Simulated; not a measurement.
An 8-atom cell of Sn3GeTe4 built on rhombohedral GeTe (relaxed group Cm) was put through the program (plane waves). The cell was relaxed beforehand with r2SCAN.

The cell given to it:
```
CELL_PARAMETERS angstrom
6.34664 -4.41556 0.09018
6.34664 4.41556 0.09018
-0.25055 0.00000 4.54519
ATOMIC_POSITIONS crystal
Ge 0.50739 0.50739 0.97019
Te 0.73049 0.73049 0.04237
Sn 0.49743 0.99990 0.50502
Te 0.73074 0.24978 0.55367
Sn 0.99990 0.49743 0.50502
Te 0.24978 0.73074 0.55367
Sn 0.00246 0.00246 0.99427
Te 0.23980 0.23980 0.04379
```

What the program printed (shortened):
```
scf.n_extra_bands = 6 over 60 filled bands (N_el = 120.0): the run solves 66 bands
Pseudopotential: Ge, paw, valence charge 14, recommended cutoff 420 eV (normal)
Pseudopotential: Te, paw, valence charge 16, recommended cutoff 420 eV (normal)
Pseudopotential: Sn, paw, valence charge 14, recommended cutoff 420 eV (normal)
Functional definition: PBE
Crystal: 8 atoms, lattice volume = 254.948 Å³
Basis set: ecut = 420 eV, 4991 PW (Γ)
Symmetry: 2 space group operations
Space group: Cm (ITA 8)
k-points: 34 of 96 (time reversal used)
preconditioner: auto → Resta (q_TF=auto, 2.406 Å⁻¹)  ε∞=5.5  [insulator: Δε(μ)=0.190 eV  σ=0.020 eV  ℏωp=14.7 eV]
SCF 1 converged in 7 iterations: F = -50289.279997 eV  dr2 = 5.03e-8
SCF converged after 7 iterations
Free energy (F): -50289.279997 eV
Internal energy: -50289.279960 eV  (E = F + TS)
E sigma→0 (E₀):  -50289.279978 eV
Entropy (-TS):   -0.000037 eV (-0.005 meV/atom)
Fermi energy:    8.816792 eV
--- Forces (eV/Å), atoms counted from 1 ---
  atom   1  Ge    -0.10629      0.00000      0.13686
  atom   2  Te      0.07891      0.00000    -0.05765
  atom   3  Sn    -0.04558    -0.01081      0.06755
  atom   4  Te      0.04683      0.01405    -0.11331
  atom   5  Sn    -0.04558      0.01081      0.06755
  atom   6  Te      0.04683    -0.01405    -0.11331
  atom   7  Sn    -0.08204      0.00000      0.08610
  atom   8  Te      0.10692      0.00000    -0.07379
--- Stress (GPa, compression-positive) ---
        0.800076       0.000000       0.118812
        0.000000       0.871501       0.000000
        0.118812       0.000000       0.703778
  P = ⅓ Tr σ = 0.7918 GPa (7.918 kbar)
--- Band table (eV; the first three rows and the last of 34) ---
  k-point 0: bands = […, 6.9526, 7.0074, 7.0091, 7.0238, 8.4215, 8.7187, 8.9146, 9.2648, 9.4192, 9.4446, …]
  k-point 1: bands = […, 6.2727, 6.6028, 7.0526, 7.4516, 7.8594, 8.0843, 9.4372, 9.4530, 10.5878, 10.6889, …]
  k-point 2: bands = […, 6.1459, 6.9114, 7.2496, 7.7497, 8.0527, 8.4967, 9.7149, 9.7408, 9.7734, 10.0750, …]
  k-point 33: bands = […, 6.8462, 6.9005, 7.1808, 7.2028, 8.3308, 8.6314, 9.0656, 9.4003, 9.5761, 9.6313, …]
```

**Question.** Write the input file that gave this output, leaving the band path aside.

**Answer.**
```yaml
crystal:
  # lattice and atoms as above
kpoints:
  mp_grid: { grid: [4, 4, 6] }
hamiltonian:
  xc: pbe
scf:
  occupations: { method: fermi_dirac, width: 0.02 }
  n_extra_bands: 6
output:
  forces: true
  stress: true
  eigenvalues: true
```
A single point prints forces and stress when the output block asks for them. This is the file that was run, less any keys that only write grids; thresholds and some counts can't be read off the log exactly.

Command: `dft run input.yaml --threads 4 --pin off --max-ram 6451MiB --backend cpu --events-out ev --progress --plain --runs-dir out`. Wall time 67 s on 4 threads of Arm Neoverse N1, with other jobs on the host; peak host memory 1.2 GiB.

No spin polarisation. The prototype was imposed, so other structures may be more stable.

Spin-orbit coupling is left out, which matters wherever the heavy atoms make up the band edges.
